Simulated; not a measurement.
Level of theory: DFT PBE, scalar-relativistic, plane waves, PAW. Settings: cutoff 420 eV, Γ-centred meshes spaced at most about 0.3 Å⁻¹, and about 0.25 Å⁻¹ or finer for metals (2π included), Gaussian smearing. No spin polarisation in the final relaxations.

These are static total energies at zero pressure.

Two relaxed structures of B₄Pd:

1.

```
CELL_PARAMETERS angstrom
3.01135 0.00000 0.00000
-1.50568 2.60791 0.00000
0.00000 0.00000 5.93539
ATOMIC_POSITIONS crystal
B 0.00000 0.00000 0.32551
B 0.00000 0.00000 0.67449
B 0.33333 0.66667 0.64257
B 0.33333 0.66667 0.35743
Pd 0.33333 0.66667 0.00000
```

2.

```
CELL_PARAMETERS angstrom
-2.12705 2.12705 2.86063
2.12705 -2.12705 2.86063
2.12705 2.12705 -2.86063
ATOMIC_POSITIONS crystal
B 0.50000 0.00000 0.50000
B 0.00000 0.50000 0.50000
B 0.36251 0.36251 0.00000
B 0.63749 0.63749 0.00000
Pd 0.00000 0.00000 0.00000
```

Question: Which is lower in energy, and by how much?

Answer: Cell 1 is lower, by 0.90 eV/atom. Cell 1 has space group P-6m2 (No. 187), 9.3 Å³/atom and no gap on its mesh; cell 2 has space group I4/mmm (No. 139), 10.4 Å³/atom and no gap. Counting B atoms around Pd (those within 1.25 times the shortest such distance or 1.15 times the sum of covalent radii; a plus sign parts nearer from farther groups), cell 1 has Pd 2+6 and cell 2 has Pd 6. Cell 1 holds B–B nets (shortest 1.69 Å); cell 2 holds B–B pairs (shortest 1.57 Å). The denser one is the lower, and pressure would at first widen the difference. Even the lower one lies +0.48 eV/atom against the reference forms of the elements (uncorrected), so neither is stable at this level. In cell 1, around B on its first site lie 3 B at 1.75 Å and 1 B at 2.07 Å; B on its second site has 4 B at 1.69–1.75 Å and 1 Pd at 2.12 Å; around Pd lie 2 B at 2.12 Å and 6 B at 2.60 Å. In cell 2, B on a site of symmetry mmm has 2 Pd at 2.13 Å and 4 B at 2.27 Å; B on a site of symmetry 4mm has 1 B at 1.57 Å, 1 Pd at 2.07 Å and 4 B at 2.27 Å; Pd is surrounded by 6 B at 2.07–2.13 Å. Both come from invented guesses. A third cell relaxed alike, in P-6m2, lies 37 meV/atom below the lower of the two.

Cells relaxed within their symmetry can be saddle points.

Run times: 3 of the runs behind this (PBE cell relaxation; inputs of 5 atoms) took 13 to 18 s of wall time each, on one thread of Intel Xeon 6975P-C (Granite Rapids). Launch command: `dft run input.yaml --threads 1 --pin off --max-ram 2560MiB --backend cpu --events-out ev --progress --plain --runs-dir out`. The hosts were shared, so the times are rough. The program was a development build.
